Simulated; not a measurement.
## Molecular dynamics of PaAs₂ (UAs2-type structure)

Method: PBE, scalar-relativistic; collinear spin; PAW, 420 eV, 2×4×2 k-mesh, Gaussian smearing of 0.05 eV. The datasets are the program's generated set soft_2.

The start was a prototype's sites filled with these elements; the Crystallography Open Database holds the compound in this structure.

A 2×1×1 supercell of the relaxed crystal (12 atoms) starts from its ideal positions with Maxwell–Boltzmann velocities for 900 K; NVT with a Langevin thermostat, time step 3.0 fs.

```yaml
crystal:
  lattice:
    - [8.0289054352, 0.0, 0.0]
    - [0.0, 4.0144527176, 0.0]
    - [0.0, 0.0, 8.1607412544]
  atoms:
    - { symbol: Pa, position: [0.25, 0.0, 0.2807091745], spin: 0.05 }
    - { symbol: Pa, position: [0.0, 0.5, 0.7192908255], spin: 0.05 }
    - { symbol: As, position: [0.25, 0.0, 0.6406701594] }
    - { symbol: As, position: [0.0, 0.5, 0.3593298406] }
    - { symbol: As, position: [0.0, 0.0, 0.0] }
    - { symbol: As, position: [0.25, 0.5, 0.0] }
    - { symbol: Pa, position: [0.75, 0.0, 0.2807091745], spin: 0.05 }
    - { symbol: Pa, position: [0.5, 0.5, 0.7192908255], spin: 0.05 }
    - { symbol: As, position: [0.75, 0.0, 0.6406701594] }
    - { symbol: As, position: [0.5, 0.5, 0.3593298406] }
    - { symbol: As, position: [0.5, 0.0, 0.0] }
    - { symbol: As, position: [0.75, 0.5, 0.0] }
basis:
  ecutwfc: 420
  ecutrho_ratio: 4
kpoints:
  mp_grid: { grid: [2, 4, 2] }
hamiltonian:
  xc: pbe
scf:
  occupations: { method: gaussian, width: 0.05 }
  lower_state_search: "off"
output:
  forces: true
  stress: true
  eigenvalues: true
  populations: true
magnetization:
  spin_polarized: true
md:
  timestep: 3.0
  n_steps: 40
  ensemble: nvt_langevin
  temperature: 900
  initial_velocities: maxwell_boltzmann
  seed: 256228
```

Launched as:
```sh
dft run input.yaml --threads 8 --pin off --max-ram 12288MiB --backend cpu --events-out ev --progress --plain --runs-dir out
```

**Question.** How do temperature, potential energy and pressure develop over the first steps?

**Answer.** Kinetic energy flows into the lattice: the temperature goes from 825 K to a minimum of 375 K at 66 fs and stands at 803 K after 120 fs, with the potential energy 85 meV/atom over the start. Starting from the bottom of their wells, the modes swing together and trade kinetic for potential energy, and the thermostat adds or takes energy besides: kinetic plus potential energy has changed by 82 meV/atom at the last step. On so few atoms its random kicks make the temperature jump from step to step. The run is far too short for thermal averages. The temperature counts 3N degrees of freedom, and the pressure holds the kinetic part.

```
t (fs)  T (K)  E_pot − E_pot(0) (meV/atom)  P (GPa)  rms shift (Å)
   0.0    825                          0.0     0.44          0.000
   3.0    813                          0.6     0.45          0.014
   6.0    909                          2.6     0.55          0.028
   9.0    876                          6.0     0.59          0.043
  12.0    856                         10.9     0.68          0.058
  15.0    808                         17.1     0.77          0.072
  18.0    811                         24.6     0.91          0.085
  21.0    778                         32.9     1.05          0.098
  24.0    900                         41.8     1.30          0.110
  27.0    786                         51.5     1.41          0.121
  30.0    719                         61.4     1.56          0.131
  33.0    758                         71.8     1.78          0.141
  36.0    679                         82.4     1.94          0.151
  39.0    567                         92.5     2.06          0.159
  42.0    484                        101.5     2.17          0.167
  45.0    473                        108.7     2.29          0.174
  48.0    526                        113.8     2.40          0.179
  51.0    555                        117.3     2.47          0.183
  54.0    543                        118.8     2.48          0.187
  57.0    577                        117.8     2.47          0.189
  60.0    589                        115.3     2.41          0.190
  63.0    422                        112.3     2.23          0.191
  66.0    375                        108.7     2.12          0.192
  69.0    424                        104.0     2.05          0.191
  72.0    397                         98.2     1.91          0.189
  75.0    464                         91.9     1.84          0.187
  78.0    571                         86.0     1.79          0.185
  81.0    688                         80.8     1.77          0.182
  84.0    764                         76.0     1.74          0.180
  87.0    725                         72.4     1.66          0.179
  90.0    805                         70.0     1.67          0.178
  93.0    838                         68.2     1.67          0.178
  96.0    823                         67.1     1.65          0.177
  99.0    799                         66.7     1.64          0.178
 102.0    816                         66.8     1.65          0.178
 105.0    859                         67.8     1.71          0.180
 108.0    978                         69.7     1.83          0.182
 111.0    873                         72.7     1.82          0.185
 114.0    949                         76.3     1.93          0.188
 117.0    913                         80.7     1.99          0.192
 120.0    803                         84.6     1.99          0.195
```

Positions (Å) and forces (eV/Å) at t = 72.0 fs:

```xyz
12
Lattice="8.029 0.000 0.000 0.000 4.014 0.000 0.000 0.000 8.161" Properties=species:S:1:pos:R:3:forces:R:3 pbc="T T T"
Pa    2.133   -0.051    2.266   -0.704   -0.209   -0.180
Pa    0.147    1.960    5.667   -1.059    0.369    1.802
As    2.171   -0.001    5.071   -0.832   -0.180    1.049
As    0.136    2.028    2.961   -0.671   -0.546   -0.824
As    0.031   -0.148   -0.060   -0.182    0.232    0.336
As    1.857    1.941    0.155    0.537    0.140   -1.252
Pa    6.033   -0.074    2.314    0.282    0.245    1.022
Pa    3.946    2.011    5.974    1.026    0.484    0.564
As    5.945    0.115    5.370    0.815   -0.946   -0.622
As    3.967    1.855    3.131    0.970    0.908   -0.877
As    4.088    0.112    0.025   -0.260   -0.444    0.316
As    6.063    1.963    0.223    0.077   -0.053   -1.333
```

It ran for 8.9 min on 8 threads of Arm Neoverse V1 (shared host), peak memory 1.8 GiB.

These numbers lack spin–orbit coupling. The starting moments died out; a magnetic state reached from other starts isn't excluded. The k-mesh is coarse, so small energy differences aren't converged.
